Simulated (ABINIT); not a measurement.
## HfC: equation of state with PBE

HfC:

```
CELL_PARAMETERS angstrom
2.43943 0.00000 0.00000
0.00000 4.69500 0.00000
0.00000 0.00000 2.56227
ATOMIC_POSITIONS crystal
Hf 0.00000 0.00000 0.00000
C 0.00000 0.50000 0.75000
```

The cell was built by a generator and needn't be a form met in nature.

| Quantity | Value |
| --- | --- |
| Program | ABINIT 10.8.3 (patched build) |
| Task | equation of state |
| Functional | PBE |
| Potentials or basis | JTH PAW PBE v2.0 |
| Cutoff | 517 eV |
| k mesh | 11 × 6 × 10 |
| Occupations | fermi-dirac, width 0.05 eV |
| Spin | no spin polarisation |

The equilibrium volume is 16.09 Å³/atom (rough: see the caveat) and the bulk modulus at fixed shape and positions is 103 GPa (rough).

Energy against volume, from the lowest point:
```
volume (Å³/atom)  energy (meV/atom)
          13.793             126.72
          14.086              91.79
          14.380              63.05
          14.673              39.92
          14.966              22.02
          15.260               8.78
          15.553               0.00
```

It took 3.9 min on 1 thread of Arm Neoverse V1 (shared host), peak memory 0.18 GiB.

Caveat: pressures at fixed basis lie under the slope of the energies; the minimum lies near or beyond the end of the volumes run; the cell was scaled at fixed shape and fractional positions, which overstates the stiffness of a crystal with free parameters, most of all of layers and chains; the atomic spheres overlap. The run has no spin-orbit coupling, so splittings on Hf are missing.
